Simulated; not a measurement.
Level of theory: DFT PBE, scalar-relativistic, plane waves, PAW. Settings: cutoff 420 eV, Γ-centred meshes spaced at most about 0.3 Å⁻¹, and about 0.25 Å⁻¹ or finer for metals (2π included), Gaussian smearing. No spin polarisation.

Formation energies are uncorrected and refer to the elements' standard structures at the same level. The references include crystalline Br.

All energies are static (0 K, no zero-point motion). Larger cells and other orderings weren't all tried, so the list isn't exhaustive. Spin–orbit coupling, which can matter for Hf, is left out. An odd number of electrons in the primitive cell allows no gap without spin; a larger cell or a magnetic state could open one. The cell is a metal run without spin; a magnetic state may lie lower. The reference form of Br is held partly by dispersion forces, which this level lacks.

A search for Hf3Br gave 8 distinct relaxed structures. Coordination counts Hf atoms around Br (those within 1.25 times the shortest such distance or 1.15 times the sum of covalent radii). Cells relaxed within their symmetry can be saddle points.

Question: Which structure of Hf3Br came out lowest?

Answer: The one with space group P-6m2 (No. 187), reached from: Co3Ir type (P-6m2). It has a = 3.287 Å, c = 9.368 Å, 21.9 Å³/atom, no gap on the mesh. Hf on a site of symmetry -6m2 is surrounded by 6 Hf at 3.10 Å and 6 Hf at 3.29 Å; Hf on a site of symmetry 3m has 3 Br at 2.93 Å, 3 Hf at 3.10 Å and 6 Hf at 3.29 Å; Br has 6 Hf at 2.93 Å and 6 Br at 3.29 Å. Its energy over the elements is −0.15 eV/atom. A negative formation energy is needed for stability but isn't enough: competing phases decide. An observed structure of this formula, if there is one, may be missing.

```cif
data_structure
_symmetry_space_group_name_H-M 'P 1'
_symmetry_Int_Tables_number 1
_cell_length_a 3.2866
_cell_length_b 3.2866
_cell_length_c 9.3676
_cell_angle_alpha 90.000
_cell_angle_beta 90.000
_cell_angle_gamma 120.000
_cell_volume 87.63
loop_
_atom_site_label
_atom_site_type_symbol
_atom_site_fract_x
_atom_site_fract_y
_atom_site_fract_z
_atom_site_occupancy
Hf1 Hf 0.00000 0.00000 0.00000 1
Hf2 Hf 0.66667 0.33333 0.73881 1
Hf3 Hf 0.66667 0.33333 0.26119 1
Br1 Br 0.00000 0.00000 0.50000 1
```

Question: How much higher is the Pm-3m structure with 22.0 Å³/atom and coordination Br 12 (reached from: ScIn3 type (Pm-3m))?

Answer: 0.56 eV/atom. It has no gap on its mesh.

Question: How much higher is the Pm-3n structure with 21.6 Å³/atom and coordination Br 12 (reached from: A15 type (Pm-3n))?

Answer: 0.47 eV/atom. It has no gap on its mesh.

Some types were kept out of the candidates beforehand, so the set may lack a known form.
